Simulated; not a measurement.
**CaTiO3 (perovskite): other levels of theory at one geometry**

The task here is to estimate one member of a computed series from the others.

Program: an electronic-structure code. Level of theory: DFT at several levels, plane waves, PAW. These are calculated values, not measurements.

2 further runs of the same task are left out: 2 that didn't finish. Runs told in other sessions of the task aren't counted.

## The structure to begin with

It takes space group Pm-3m (No. 221, cubic). The conventional cell has a = 3.882 Å, b = 3.882 Å, c = 3.882 Å, α = 90.00°, β = 90.00°, γ = 90.00°. Ca (site symmetry m-3m) has 12 O at 2.75 Å in its first shell of neighbours. Ti (site symmetry m-3m) is surrounded by 6 O at 1.94 Å. O (site symmetry 4/mmm) is surrounded by 2 Ti at 1.94 Å and 4 Ca at 2.75 Å.

As a file:

```
CELL_PARAMETERS angstrom
3.88203 0.00000 0.00000
0.00000 3.88203 0.00000
0.00000 0.00000 3.88203
ATOMIC_POSITIONS crystal
Ca 0.00000 0.00000 0.00000
Ti 0.50000 0.50000 0.50000
O 0.00000 0.50000 0.50000
O 0.50000 0.50000 0.00000
O 0.50000 0.00000 0.50000
```

An earlier run at PBE left this cell at 11.701 Å³/atom and 0.02 GPa (8×8×8 mesh), gap on the mesh 1.89 eV.

Levels to run: PBE+SOC; r²SCAN; PBEsol; LDA; HSE06. Hardware: 4 threads of Intel Xeon 6975P-C (Granite Rapids), shared host.

The first run:

Contents of input.yaml:

```yaml
crystal:
  lattice:
    - [3.8820290979, 0.0, 0.0]
    - [0.0, 3.8820290979, 0.0]
    - [0.0, 0.0, 3.8820290979]
  atoms:
    - { symbol: Ca, position: [0.0, 0.0, 0.0] }
    - { symbol: Ti, position: [0.5, 0.5, 0.5] }
    - { symbol: O, position: [0.0, 0.5, 0.5] }
    - { symbol: O, position: [0.5, 0.5, 0.0] }
    - { symbol: O, position: [0.5, 0.0, 0.5] }
basis:
  ecutwfc: 420
  ecutrho_ratio: 4
kpoints:
  mp_grid: { grid: [8, 8, 8] }
hamiltonian:
  xc: pbe
scf:
  occupations: { method: gaussian, width: 0.05 }
output:
  forces: true
  stress: true
  eigenvalues: true
  populations: true
  dos: { projected: true, de: 0.02 }
  write_density: true
  write_potential: true
  elf: true
  volumetric_format: npy
magnetization:
  noncollinear: true
  spin_orbit: true
```

Launch:

```console
> dft run input.yaml --threads 4 --pin off --max-ram 7168MiB --backend cpu --events-out ev --progress --plain --runs-dir out
```

Among the steps run: PBE+SOC; r²SCAN; PBEsol; LDA; HSE06.

One of the session's tables, all rows but one given; the rest of the session is left out.

```
  level  gap on the mesh (eV)  pressure (GPa)
    PBE                  1.89             0.0
    LDA                     ?               ?
 PBEsol                  1.84            -5.7
PBE+SOC                  1.88             0.0
 r²SCAN                  2.28            -4.3
  HSE06                  3.34            -5.7
```

Estimate the missing values for LDA.

**Answer.** gap on the mesh (eV): 1.78; pressure (GPa): -11.0. In the column «gap on the mesh (eV)» it is the lowest.

The pressure runs from -11.0 GPa (LDA) to 0.0 GPa (PBE+SOC); a negative pressure means that level wants a smaller cell, a positive one a larger cell. The gap is widest with HSE06 (3.34 eV) and narrowest with LDA (1.78 eV). Total energies of different levels have different zeros and can't be compared.

Caveats from the session: Warnings in the runs' records: stress scf threshold loose, stress exchange threshold loose.

Wall-clock times with 5 atoms in the input: PBEsol single point, 0.89 s; LDA single point, 0.92 s; r2SCAN single point, 1.7 s; PBE single point with spin-orbit coupling, 5.2 s; PBE single point, 7.8 s; HSE06 single point, 8.1 s. They ran on 4 threads of Intel Xeon 6975P-C (Granite Rapids). Each time covers all that its run computed. The machines were shared, so the times are rough. The program was a development build.
